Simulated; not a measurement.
Computed with an electronic-structure code, DFT PBE, scalar-relativistic, plane waves, PAW. Settings: cutoff 420 eV, Γ-centred meshes spaced at most about 0.3 Å⁻¹, and about 0.25 Å⁻¹ or finer for metals (2π included), Gaussian smearing. No spin polarisation.

Temperature and zero-point effects are left out.

Compare these two cells of LiAl3O, each relaxed at this level.

A.

```yaml
crystal:
  lattice:
    - [2.89370, 0.00000, 0.00000]
    - [-1.44685, 2.50601, 0.00000]
    - [0.00000, 0.00000, 9.26765]
  atoms:
    - { symbol: Li, position: [0.00000, 0.00000, 0.25049] }
    - { symbol: Al, position: [0.33333, 0.66667, 0.99193] }
    - { symbol: Al, position: [0.33333, 0.66667, 0.50695] }
    - { symbol: Al, position: [0.66667, 0.33333, 0.75053] }
    - { symbol: O, position: [0.66667, 0.33333, 0.10910] }
```

B.

```yaml
crystal:
  lattice:
    - [3.15867, -3.58150, 0.00000]
    - [3.15867, 3.58150, 0.00000]
    - [-2.78057, 0.00000, 3.15699]
  atoms:
    - { symbol: Li, position: [0.50000, 0.50000, 0.00000] }
    - { symbol: Al, position: [0.00000, 0.00000, 0.00000] }
    - { symbol: Al, position: [0.75798, 0.24202, 0.50000] }
    - { symbol: Al, position: [0.24202, 0.75798, 0.50000] }
    - { symbol: O, position: [0.50000, 0.50000, 0.50000] }
```

Problem. Which form is favoured at zero pressure, and by what margin per atom?

Solution. A is lower, by 170 meV/atom. A has space group P3m1 (No. 156), 13.4 Å³/atom and no gap on its mesh; B has space group C2/m (No. 12), 14.3 Å³/atom and no gap. Counting Al or Li atoms around O (for each partner element, those within 1.25 times its shortest distance or 1.15 times the sum of covalent radii, where it is the nearest in units of that sum or under 1.3), A has O 6 and B has O 4. The denser one is the lower, and pressure would at first widen the difference. Both come from invented guesses. The lowest form computed isn't among them: it has space group P-3m1 (No. 164), 13.3 Å³/atom and lies 159 meV/atom below the best shown.

Cells relaxed within their symmetry can be saddle points. Some candidate types were left out of the draw beforehand, so a known form may be missing.
